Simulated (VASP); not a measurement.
# HCl: atomisation energy, by ENCUT and potentials

HCl, molecule in box, 2 atoms in the cell.

| ENCUT (eV) | Potentials | Atomisation energy (eV) | Shortest bond (Å) | Time (s) |
|---|---|---|---|---|
| 390 | Cl, H_s | 4.62 | 1.284 | 122 |
| 450 | Cl_GW, H_GW | 4.60 | 1.291 | 174 |
| 1050 | Cl_h, H_h | 4.61 | 1.287 | 1386 |

## Input of the first row

INCAR.step1:
```
SYSTEM = HCl
  PREC = Accurate
  ENCUT = 390
  EDIFF = 1E-6
  ISMEAR = 0
  SIGMA = 0.002
  LREAL = .FALSE.
  LASPH = .TRUE.
  ALGO = All
  NELM = 300
  LWAVE = .FALSE.
  LCHARG = .FALSE.
  GGA = PE
  ISYM = 0
  ISPIN = 2
  MAGMOM = 1
  ISEARCH = 1
  LMAXMIX = 4
  NBANDS = 10
```

INCAR.step2, as INCAR.step1 but for:
```
- NBANDS = 10
+ NBANDS = 6
```

INCAR.step3:
```
SYSTEM = HCl
  PREC = Accurate
  ENCUT = 390
  EDIFF = 1E-6
  ISMEAR = 0
  SIGMA = 0.01
  LREAL = .FALSE.
  LASPH = .TRUE.
  ALGO = Normal
  NELM = 120
  LWAVE = .FALSE.
  LCHARG = .FALSE.
  GGA = PE
  ISYM = 0
  IBRION = 2
  NSW = 40
  EDIFFG = -0.01
```

KPOINTS:
```
Automatic mesh
0
Gamma
  1 1 1
  0 0 0
```

POSCAR.step1:
```
Cl
1.0
   12.0000000000      0.0000000000      0.0000000000
    0.0000000000     12.4000000000      0.0000000000
    0.0000000000      0.0000000000     12.8000000000
Cl
1
Direct
    0.5000000000      0.5000000000      0.5000000000
```

POSCAR.step2:
```
H
1.0
   12.0000000000      0.0000000000      0.0000000000
    0.0000000000     12.4000000000      0.0000000000
    0.0000000000      0.0000000000     12.8000000000
H
1
Direct
    0.5000000000      0.5000000000      0.5000000000
```

POSCAR.step3:
```
HCl
1.0
   11.1000000000      0.0000000000      0.0000000000
    0.0000000000     11.1000000000      0.0000000000
    0.0000000000      0.0000000000     11.1000000000
Cl H
1 1
Direct
    0.5494691967      0.4838259697      0.5254429028
    0.4505308033      0.5161740303      0.4745570972
```

Commands (each step's output is kept before the next begins):
```
cat potpaw_PBE.64/Cl/POTCAR > POTCAR
cp INCAR.step1 INCAR
cp POSCAR.step1 POSCAR
mpirun -np 4 vasp_gam > vasp.out
cat potpaw_PBE.64/H_s/POTCAR > POTCAR
rm WAVECAR CHG
cp INCAR.step2 INCAR
cp POSCAR.step2 POSCAR
mpirun -np 4 vasp_gam > vasp.out
cat potpaw_PBE.64/Cl/POTCAR potpaw_PBE.64/H_s/POTCAR > POTCAR
rm WAVECAR CHG
cp INCAR.step3 INCAR
cp POSCAR.step3 POSCAR
mpirun -np 4 vasp_gam > vasp.out
```

Changes of the last row against the first:
```
(all steps)
- ENCUT = 390
+ ENCUT = 1050
- cat potpaw_PBE.64/Cl/POTCAR > POTCAR
- cat potpaw_PBE.64/H_s/POTCAR > POTCAR
- cat potpaw_PBE.64/Cl/POTCAR potpaw_PBE.64/H_s/POTCAR > POTCAR
+ cat potpaw_PBE.64/Cl_h/POTCAR > POTCAR
+ cat potpaw_PBE.64/H_h/POTCAR > POTCAR
+ cat potpaw_PBE.64/Cl_h/POTCAR potpaw_PBE.64/H_h/POTCAR > POTCAR
```

VASP 6.6.1 took 122 s on 4 cores (Intel Xeon Platinum 8259CL @ 2.50GHz (Skylake/Cascade Lake)), a shared host.
